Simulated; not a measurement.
Computed with DFT PBE, scalar-relativistic, plane waves, PAW. Settings: cutoff 420 eV, Γ-centred meshes spaced at most about 0.3 Å⁻¹, and about 0.25 Å⁻¹ or finer for metals (2π included), Gaussian smearing. No spin polarisation.

Formation energies are uncorrected and refer to the elements' standard structures at the same level (O₂ as a molecule).

Temperature and zero-point effects are left out. Only the structures computed here compete, so a lower one can exist. These runs have no spin–orbit coupling, which can matter for Sb. An odd number of electrons in the primitive cell allows no gap without spin; a larger cell or a magnetic state could open one.

A search for Zn2Sb3O2 gave 4 distinct relaxed structures. Coordination counts Sb or Zn atoms around O (for each partner element, those within 1.25 times its shortest distance or 1.15 times the sum of covalent radii, where it is the nearest in units of that sum or under 1.3; a plus sign parts groups by distance over the sum of covalent radii). Cells relaxed within their symmetry can be saddle points.

Task: What is the best candidate for Zn2Sb3O2?

Result: The one with space group P3m1 (No. 156), reached from: a relaxed cell, shaken at random and relaxed again. It has a = 3.272 Å, c = 14.664 Å, 19.4 Å³/atom, no gap on the mesh. Around Zn on its first site lie 3 O at 2.01 Å and 1 Sb at 2.76 Å; around Zn on its second site lie 4 O at 2.00–2.01 Å; around Sb on its first site lie 1 O at 2.29 Å and 7 Sb at 3.18–3.27 Å; O on its first site is surrounded by 4 Zn at 2.00–2.01 Å; 3 more sites not described. Its energy over the elements is −0.66 eV/atom. Whether it is stable depends on the other phases of the system, which aren't compared here. An observed structure of this formula, if there is one, may be missing.

```cif
data_structure
_symmetry_space_group_name_H-M 'P3m1'
_symmetry_Int_Tables_number 156
_cell_length_a 3.2724
_cell_length_b 3.2724
_cell_length_c 14.6636
_cell_angle_alpha 90.000
_cell_angle_beta 90.000
_cell_angle_gamma 120.000
_cell_volume 135.99
loop_
_atom_site_label
_atom_site_type_symbol
_atom_site_symmetry_multiplicity
_atom_site_Wyckoff_symbol
_atom_site_fract_x
_atom_site_fract_y
_atom_site_fract_z
_atom_site_occupancy
Zn1 Zn 1 b 0.33333 0.66667 0.39148 1
Zn2 Zn 1 c 0.66667 0.33333 0.57482 1
Sb1 Sb 1 b 0.33333 0.66667 0.77689 1
Sb2 Sb 1 b 0.33333 0.66667 0.20349 1
Sb3 Sb 1 b 0.33333 0.66667 0.99378 1
O1 O 1 c 0.66667 0.33333 0.43870 1
O2 O 1 b 0.33333 0.66667 0.62084 1
```

Task: How much higher is the P-3m1 structure with 20.3 Å³/atom and coordination O 3+1 (reached from: a cell proposed by chemical analogy)?

Result: 107 meV/atom. It has no gap on its mesh.

Task: How much higher is the P4mm structure with 19.1 Å³/atom and coordination O 5 (reached from: a cell proposed by chemical analogy)?

Result: 74 meV/atom. It has no gap on its mesh. It holds Sb–Sb nets (shortest 3.02 Å).
